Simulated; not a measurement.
The calculation used an electronic-structure code, DFT PBE, scalar-relativistic, plane waves, PAW. Settings: cutoff 420 eV, Γ-centred meshes spaced at most about 0.3 Å⁻¹, and about 0.25 Å⁻¹ or finer for metals (2π included), Gaussian smearing. No spin polarisation.

Each guess is relaxed in cell and atoms at zero pressure, on a coarse mesh first where it starts far from rest and then on a converged one. The steps can't lower the symmetry of the start, but it can rise. Energies are static (0 K, no zero-point motion).

Two unrelaxed guesses for Sn₄F:

Guess 1.

```yaml
crystal:
  lattice:
    - [4.79789, 0.00000, 0.00000]
    - [0.00000, 4.79789, 0.00000]
    - [0.00000, 0.00000, 4.79789]
  atoms:
    - { symbol: Sn, position: [0.00000, 0.50000, 0.50000] }
    - { symbol: Sn, position: [0.50000, 0.50000, 0.00000] }
    - { symbol: Sn, position: [0.50000, 0.00000, 0.50000] }
    - { symbol: Sn, position: [0.00000, 0.00000, 0.00000] }
    - { symbol: F, position: [0.50000, 0.50000, 0.50000] }
```

Guess 2.

```yaml
crystal:
  lattice:
    - [-3.41559, 3.41559, 3.41559]
    - [3.41559, -3.41559, 3.41559]
    - [3.41559, 3.41559, -3.41559]
  atoms:
    - { symbol: Sn, position: [0.34400, 0.34400, 0.34400] }
    - { symbol: Sn, position: [0.65600, 0.00000, 0.00000] }
    - { symbol: Sn, position: [0.00000, 0.00000, 0.65600] }
    - { symbol: Sn, position: [0.00000, 0.65600, 0.00000] }
    - { symbol: F, position: [0.00000, 0.00000, 0.00000] }
```

Task: Which guess leads to the lower structure, and by how much?

Result: Guess 1 ends lower, by 41 meV/atom. Guess 1: Pm-3m at 22.1 Å³/atom → Pm-3m at 25.9 Å³/atom; Guess 2: I-43m at 31.9 Å³/atom → Im-3m at 25.9 Å³/atom. Counting Sn atoms around F (those within 1.25 times the shortest such distance or 1.15 times the sum of covalent radii, 1.27 where that leaves under three; the shortest distance is added where it exceeds 1.18 times the sum of covalent radii), the end of guess 1 has F 6 from 2.5 Å and the end of guess 2 has F 8 from 2.8 Å. End of guess 1. Conventional cell: a = 5.060 Å. Sn on a site of symmetry 4/mmm has 2 F at 2.53 Å and 12 Sn at 3.58 Å; Sn on a site of symmetry m-3m has 12 Sn at 3.58 Å; F has 6 Sn at 2.53 Å. End of guess 2. Conventional cell: a = 6.375 Å. Sn is surrounded by 2 F at 2.76 Å and 6 Sn at 3.19 Å; F is surrounded by 8 Sn at 2.76 Å (long against covalent radii, as for large ions).

Cells without such a test can be saddle points. Shaken at random and relaxed again, the end of guess 1 falls into a cell with space group P2_1/c (No. 14), 129 meV/atom lower and the lowest form computed, so it is a saddle point or a shallow minimum. Some structure types and database cells were kept out of the candidates from the start, so a known form may be missing.
